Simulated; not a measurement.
# Two states of MnSbSe$_{2}$I

```
I Sb Se Mn
1.0
     6.84071    0.00000    0.00000
    -0.13185   10.59865    0.00000
     0.00000    0.00000   12.16343
I Sb Se Mn
2 2 4 2
Cartesian
  3.9517 9.7093 3.2676
  1.7686 0.8836 0.5136
  3.1872 3.2800 2.9820
  2.5090 7.2356 0.8019
  0.3116 7.8491 2.2971
  5.3217 2.7296 1.6115
  4.0425 5.8068 3.2478
  1.6956 4.7008 0.5281
  6.2702 5.2611 1.8623
  6.1953 10.5608 1.9198
```

Level: r2SCAN; 500 eV; 3×2×1 (shifted by 0, 0.5, 0 steps) mesh; fermi-dirac occupations (width 0.1 eV); the program, fixed geometry.

State A: Mn9 up, Mn10 up (collinear spin). State B: Mn9 down, Mn10 up (collinear spin).

Problem. Compare the two self-consistent states.

Solution. State B is lower by 4.3 meV an atom at zero smearing; in free energy at this smearing B lies -2.0 meV an atom from A. So small a gap isn't resolved on this mesh where a state is a metal.

```json
{"state": "A", "free energy (meV/atom)": "2.0", "largest moment in a small sphere (μB)": "4.55", "net moment (μB/cell)": "9.87", "gap on mesh (eV)": "0.27", "pressure (GPa)": "-1.9", "largest force (eV/Å)": "2.36"}
{"state": "B", "free energy (meV/atom)": "0.0", "largest moment in a small sphere (μB)": "4.53", "net moment (μB/cell)": "0.07", "gap on mesh (eV)": "0.45", "pressure (GPa)": "-1.9", "largest force (eV/Å)": "2.48"}
```

Origin: a slab in vacuum, so it need not be a known compound. Caveats: the exchange-correlation potential is rough where the density is thin; an odd or shifted mesh can miss the band edges, so this level's true gap may be smaller; no spin-orbit coupling, which can shift this gap by tenths of an eV; atoms or cell far from equilibrium; stress is the mean over slab and vacuum; the k mesh is coarse if the cell is a metal; the gap is not wide against the smearing.

Cost: of two timed runs behind this (inputs of 10 atoms), the shorter took 1.8 min of wall time and the longer 2.2 min, on 4 threads (processor not recorded). The program was a development build.
